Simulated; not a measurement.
Relaxed sheet of LuTeBr:

```yaml
crystal:
  lattice:
    - [4.13364, 0.00000, 0.00000]
    - [-2.06682, 3.57984, 0.00000]
    - [0.00000, 0.00000, 32.00000]
  periodic: [true, true, false]
  atoms:
    - { symbol: Lu, position: [0.00000, 0.00000, 0.50079] }
    - { symbol: Te, position: [0.33333, 0.66667, 0.55255] }
    - { symbol: Br, position: [0.66667, 0.33333, 0.44665] }
```

Level of theory: DFT PBE+D3(BJ), scalar-relativistic, plane waves, PAW. Cutoff 420 eV; k points 9×9×1 on the computed 3-atom cell (Γ-centred); Gaussian smearing, width 0.02 eV; no spin polarisation. The sheet is isolated along c (Coulomb cut-off).

Atoms relax at each strain; gaps are the least on the k mesh and, where one was run, the band path; stress is positive in compression. Unstrained, the thickness is 3.389 Å; its gap was read on the k mesh alone and doesn't compare with the rows, so it is left out.

Task: How does it respond to strain along x (y held)?

Result: 
```tsv
strain (%)	ΔE (meV/cell)	σxx (N/m)	σyy (N/m)	gap	thickness (Å)
-2	7.2	0.79	0.16	1.55 eV	3.425
+2	6.2	-0.67	-0.14	1.80 eV	3.353
+5	37.2	-1.54	-0.36	1.88 eV	3.299
```

Spin-orbit coupling is left out, which matters for the bands of heavy elements. The sheet is a generated trial structure of the 1T type, which may not exist.

The stresses at ±2 % give C11 = 36 N/m along the strain and C12 = 7 N/m across it. The energy's curvature, (ΔE₊ + ΔE₋)/(ε²·A) with A = 14.80 Å², gives 36 N/m for C11.

Wall time of the runs with 3 atoms in the input, where recorded: PBE+D3(BJ) cell relaxation, 46 s; PBE+D3(BJ) relaxation (3 runs), 89 s to 2 min each. They ran on 2 threads of Arm Neoverse V2. Launch command: `dft run input.yaml --threads 2 --pin off --max-ram 4096MiB --backend cpu --events-out ev --progress --plain --runs-dir out`. Each time covers all that its run computed. The hosts were shared with other jobs. The program was a development build.
